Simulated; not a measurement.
# K2NaAlF6, relaxed

Aim: in K2NaAlF6, a borrowed structure type, volume estimated, relax cell and atoms, then read levels, charges and fields where it ends.

Computed, not measured: unnamed code, DFT, r2SCAN, no spin polarisation, plane waves, PAW.

### Step 1. The system as given

The structure is cubic, space group Fm-3m (No. 225). Conventional cell: a = 8.414 Å, b = 8.414 Å, c = 8.414 Å, α = 90.00°, β = 90.00°, γ = 90.00°. Al (site symmetry m-3m) is surrounded by 6 F at 1.93 Å. F (site symmetry 4mm) is surrounded by 1 Al at 1.93 Å and 1 Na at 2.28 Å. K (site symmetry -43m) is surrounded by 12 F at 2.98 Å. Na (site symmetry m-3m) has 6 F at 2.28 Å as nearest neighbours.

The coordinates stand in the input below.

The first density is read from a saved solution for the starting cell.

### Step 2. The walk to rest

File input.yaml:

```yaml
crystal:
  lattice:
    - [0.0, 4.20686, 4.20686]
    - [4.20686, 0.0, 4.20686]
    - [4.20686, 4.20686, 0.0]
  atoms:
    - { symbol: Al, position: [0.0, 0.0, 0.0] }
    - { symbol: F, position: [0.7707, 0.2293, 0.2293] }
    - { symbol: F, position: [0.2293, 0.7707, 0.2293] }
    - { symbol: F, position: [0.2293, 0.7707, 0.7707] }
    - { symbol: F, position: [0.7707, 0.2293, 0.7707] }
    - { symbol: F, position: [0.2293, 0.2293, 0.7707] }
    - { symbol: F, position: [0.7707, 0.7707, 0.2293] }
    - { symbol: K, position: [0.25, 0.25, 0.25] }
    - { symbol: K, position: [0.75, 0.75, 0.75] }
    - { symbol: Na, position: [0.5, 0.5, 0.5] }
  symmetry: { tolerance: 0.0003 }
kpoints:
  mp_grid: { grid: [5, 5, 5], shift: [0, 0, 0] }
magnetization:
  spin_polarized: false
scf:
  occupations: { method: fermi_dirac }
  lower_state_search: "off"
hamiltonian:
  pseudopotentials: { kind: paw }
  xc: r2scan
basis:
  ecutwfc: 500
  fft_grid_basis: typed
relax:
  max_steps: 40
  cell: { p_target: 0.0 }
output:
  forces: true
  stress: true
  eigenvalues: true
  bader: true
  populations: true
  elf: true
  write_potential: true
  volumetric_format: npy
  dos:
    e_range: [-12, 8]
    de: 0.05
    projected: { site_lists: { Al: [Al], F: [F], K: [K], Na: [Na] } }
  write_density: true
checkpoint:
  read: saved_state
```

Started as:

```sh
$ dft run input.yaml --threads 2 --pin off --max-ram 3584MiB --backend cpu --events-out ev --progress --plain --runs-dir out
```

Standard output, cut to the lines that bear on the results:

```text
Warning: RAYON_NUM_THREADS=2 ignored (pool sized by the plan → 2); use --threads N
[...]
Pseudopotentials: kind: paw
Pseudopotential: Al, paw, valence charge 3, recommended cutoff 500 eV (meta_gga), Al.paw
Pseudopotential: F, paw, valence charge 7, recommended cutoff 500 eV (meta_gga), F.paw
Pseudopotential: K, paw, valence charge 9, recommended cutoff 500 eV (meta_gga), K.paw
Pseudopotential: Na, paw, valence charge 9, recommended cutoff 500 eV (meta_gga), Na.paw
Functional definition: r2SCAN
[...]
Crystal: 10 atoms, lattice volume = 148.903 Å³
Basis set: ecut = 500 eV, 3767 PW (Γ), exchange–correlation on 180×180×180 points (64 copies of the dense FFT grid, shifted against one another)
Bands: 46, of which v1, the nominal top of the filled ones, is band 36 counted from 1 (35 counted from 0)
Symmetry: 48 space group operations
Space group: Fm-3m (ITA 225), of the structure as read, at distance tolerance 1.6e-3 Å
k-points: 10 of 125
[...]
SCF iter   1: F=-9989.139965 eV  HF=-9989.136783 eV  |F-HF|=3.18e-3  |Δ(HF+E_count)|=         —  Δρ=7.11e-4  dr2=3.48e-4  dr2_τ=6.99e-4  ethr=3.85e-7  ⟨swp⟩=3.1  Hψ=3210  notcnv=0
[...]
relax step   1: F+E_penalty+E_count = -9989.14030624 eV  Δ(F+E_penalty+E_count) = +0.000e0 eV  max|allowed force component| = 1.455e0 eV/Å  Δτ_max = 0.0000 Å  P = -8.574 GPa  Ω = 148.903 Å³  (5 SCF iters, dr2 threshold 1.00e-7 eV, accepted)
[...]
relax step   2: F+E_penalty+E_count = -9989.66268767 eV  Δ(F+E_penalty+E_count) = -5.224e-1 eV  max|allowed force component| = 8.606e-1 eV/Å  Δτ_max = 0.0189 Å  P = -5.033 GPa  Ω = 139.981 Å³  energy of the carried Pulay correction = +4.996e-3 eV  (6 SCF iters, dr2 threshold 1.00e-6 eV, accepted)
[...]
relax step   3: F+E_penalty+E_count = -9989.84703334 eV  Δ(F+E_penalty+E_count) = -1.843e-1 eV  max|allowed force component| = 2.692e-1 eV/Å  Δτ_max = 0.0282 Å  P = +1.895 GPa  Ω = 129.313 Å³  energy of the carried Pulay correction = +1.171e-2 eV  (6 SCF iters, dr2 threshold 1.00e-6 eV, accepted)
[...]
SCF iter   6: F=-9989.863531 eV  HF=-9989.863531 eV  |F-HF|=1.12e-9  |Δ(HF+E_count)|=   1.30e-7  Δρ=5.62e-6  dr2=5.45e-8  dr2_τ=5.11e-9  ethr=1.39e-9  ⟨swp⟩=8.9  Hψ=2806  notcnv=0
[...]
```

### Step 3. The output, continued

The log, continued, cut to the lines that bear on the results:

```text
relax step   4: F+E_penalty+E_count = -9989.86353087 eV  Δ(F+E_penalty+E_count) = -1.650e-2 eV  max|allowed force component| = 3.470e-2 eV/Å  Δτ_max = 0.0052 Å  P = -0.224 GPa  Ω = 132.275 Å³  energy of the carried Pulay correction = +9.758e-3 eV  (6 SCF iters, dr2 threshold 1.00e-6 eV, accepted)
[...]
relax step   5: F+E_penalty+E_count = -9989.86402281 eV  Δ(F+E_penalty+E_count) = -4.919e-4 eV  max|allowed force component| = 1.102e-3 eV/Å  Δτ_max = 0.0007 Å  P = -0.009 GPa  Ω = 131.971 Å³  energy of the carried Pulay correction = +9.955e-3 eV  (4 SCF iters, dr2 threshold 1.25e-7 eV, accepted)
[...]
    - { symbol: K, position: [0.25, 0.25, 0.25] }
    - { symbol: K, position: [0.75, 0.75, 0.75] }
    - { symbol: Na, position: [0.5, 0.5, 0.5] }
--- Löwdin populations: 10 sites ---
  site symbol       q [e]
     0     Al      1.5692
     1      F      7.6288
     2      F      7.6288
     3      F      7.6288
     4      F      7.6288
     5      F      7.6288
     6      F      7.6288
     7      K      8.1025
     8      K      8.1025
     9     Na      8.1749
  spilling = 0.003862 (of n_electrons = 72.000000)
--- Bader charges: 10 sites ---
  site symbol  charge [e]  shift [e]
     0     Al      2.6340     0.0022
     1      F     -0.8890     0.0005
     2      F     -0.8890     0.0005
     3      F     -0.8890     0.0005
     4      F     -0.8890     0.0005
     5      F     -0.8890     0.0005
     6      F     -0.8890     0.0005
     7      K      0.8987     0.0000
     8      K      0.8987     0.0000
     9     Na      0.9024     0.0006
  estimated error of the sums over rays = 1.4e-4 e
```

Run time: 55 s. Hardware: 2 threads of Intel Xeon Platinum 8375C at 2.90GHz (Ice Lake), shared host; peak memory 0.94 GiB.

Relaxation path:

```
step  energy from step 1 (eV/cell)  largest force component (eV/Å)  pressure (GPa)  volume (Å³)
   1                        0.0000                          1.4546           -8.57       148.90
   2                       -0.5224                          0.8606           -5.03       139.98
   3                       -0.7067                          0.2692            1.90       129.31
   4                       -0.7232                          0.0347           -0.22       132.27
   5                       -0.7237                          0.0011           -0.01       131.97
   6                       -0.7105                          0.0008            0.04       131.97
```

Step 1 is the start. Step 6 repeats the geometry before on a plane-wave basis chosen anew for that cell, so the energy can jump there without any move; the table keeps such jumps.

| input's cell | before | after | change |
| --- | --- | --- | --- |
| a (Å) | 5.949 | 5.715 | -3.9 % |
| b (Å) | 5.949 | 5.715 | -3.9 % |
| c (Å) | 5.949 | 5.715 | -3.9 % |
| volume (Å³/atom) | 14.89 | 13.20 | -11.4 % |

The largest move, 0.04 Å, apart from the change of the cell, is shared by several atoms, F6 among them.

### Step 4. Density of states

Counts of states in windows (eV from the Fermi level; tetrahedra), total and projected:

```
from    to  total    F p   K s
-9.0  -8.0   2.00   1.67  0.00
-8.0  -7.0   2.17   1.94  0.00
-7.0  -6.0   9.94   9.37  0.07
-6.0  -5.0  10.96  10.69  0.06
-5.0  -4.0  10.90  10.77  0.01
-4.0  -3.0   0.00   0.00  0.00
-3.0  -2.0   0.00   0.00  0.00
-2.0  -1.0   0.00   0.00  0.00
-1.0   0.0   0.00   0.00  0.00
 0.0   1.0   0.00   0.00  0.00
 1.0   2.0   0.00   0.00  0.00
 2.0   3.0   0.00   0.00  0.00
 3.0   4.0   0.00   0.00  0.00
 4.0   5.0   0.27   0.01  0.14
 5.0   6.0   0.82   0.05  0.41
 6.0   7.0   2.18   0.10  0.69
 7.0   8.0   7.31   0.18  0.67
```

On the mesh the valence top lies at -4.32 eV and the conduction bottom at 3.88 eV on this scale.

### Step 5. Charges

Gathered by element (positive charge: electrons given up): Löwdin charges also hold the electrons that the projection spills.

```
element  atoms  Bader charge (e)  Bader volume (Å³)  Löwdin charge (e)
     Al      1             +2.63                3.0              +1.43
      F      6             -0.89               14.3              -0.63
      K      2             +0.90               18.0              +0.90
     Na      1             +0.90                7.4              +0.82
```

The Löwdin projection spills 0.4 % of the electrons and depends on the orbitals chosen; where it disagrees with Bader's partition, neither is an observable.

### Step 6. Maps of the fields

Maps in the plane spanned by b and c at height 0.776 along a (axes of the input's cell), one cell: b runs left to right (17 points from zero), c bottom to top (17 points), 60° apart. These are the smooth PAW fields, not the true ones near the nuclei.

Valence density. Ten steps from '0' (0.03 e/Å³) to '9' (13.80 e/Å³), finer at the low end (step k begins (100^(k/10) - 1)/99 of the way up):
```
12332100012221000
13565310024553100
13698620025676410
02599841014677631
00368852002577752
00124542001356652
00001221000124542
00000000000001221
00000000000000000
01221000001221000
13554200002454210
13687420002588631
12699741001489852
11479852000269963
11246652000135653
11112331000002332
11111110000000111
```

ELF. Ten even steps from '0' (0.01) to '9' (0.88):
```
15774000027861000
27999710069999500
17977970069999950
06974894039977991
01798897008997996
10379987202999998
10025775100289997
00000111000003662
00210000001200000
15774000015774000
27998600017899710
17989960017988970
06965984005984794
12886897102797797
20489997200379997
10026775000016775
01210121001100121
```

Atoms within 0.2 Å of the plane, in fractions of b and c: F at (0.22, 0.22), F at (0.22, 0.78), F at (0.78, 0.22), K at (0.75, 0.75).

Along short contacts, where the density is least:

```
contact  length (Å)  minimum at (fraction)  density (e/Å³)   ELF
Na10–F2       2.229                   0.47           0.150  0.02
  K8–F2       2.865                   0.53           0.072  0.02
```

```
fraction  Na10–F2   K8–F2
     0.2      6.9    2.68
     0.3      1.1   0.877
     0.4    0.212   0.201
     0.5    0.167  0.0723
     0.6    0.417   0.128
     0.7     1.37   0.497
     0.8     4.77    2.41
```

(Smooth valence density in e/Å³ at fractions of each contact.)

### Step 7. Outcome

| quantity | value |
| --- | --- |
| moves | 4 |
| energy gained | 72.4 meV/atom |
| largest move | 0.04 Å (F) |
| space group (0.01 Å), before / after | Fm-3m / Fm-3m |
| cell | a = 5.715 Å, b = 5.715 Å, c = 5.715 Å, α = 60.00°, β = 60.00°, γ = 60.00° |
| volume | 13.20 Å³/atom (-11.4 %) |
| pressure at the end | 0.04 GPa |
| formation energy (elements from separate runs) | -3.47 eV/atom |
| gap (mesh) | 8.20 eV, direct |
| Bader charges | Al +2.63, F -0.89, K +0.90, Na +0.90 e |

What this shows: The volume shrank by 11.4 %, and the largest move of an atom is 0.04 Å apart from the change of the cell; the energy fell by 72.4 meV per atom. With 48 symmetry operations imposed, the end may be a saddle point towards distortions that break them. The levels show a gap of 8.20 eV, direct at the points sampled; within 0.7 eV of the edges the states project mainly on F p (99 %) below and K s (53 %), F s (19 %) and Na s (18 %) above. Gaps from semilocal functionals tend to lie below the measured ones. Al loses most charge (+2.63 e on average) and F gains most (-0.89 e). Against the elements' reference phases (Al fcc, F2 molecule, K bcc, Na bcc; separate runs with the same functional) the formation energy is -3.47 eV per atom, which says nothing yet of rival compounds.
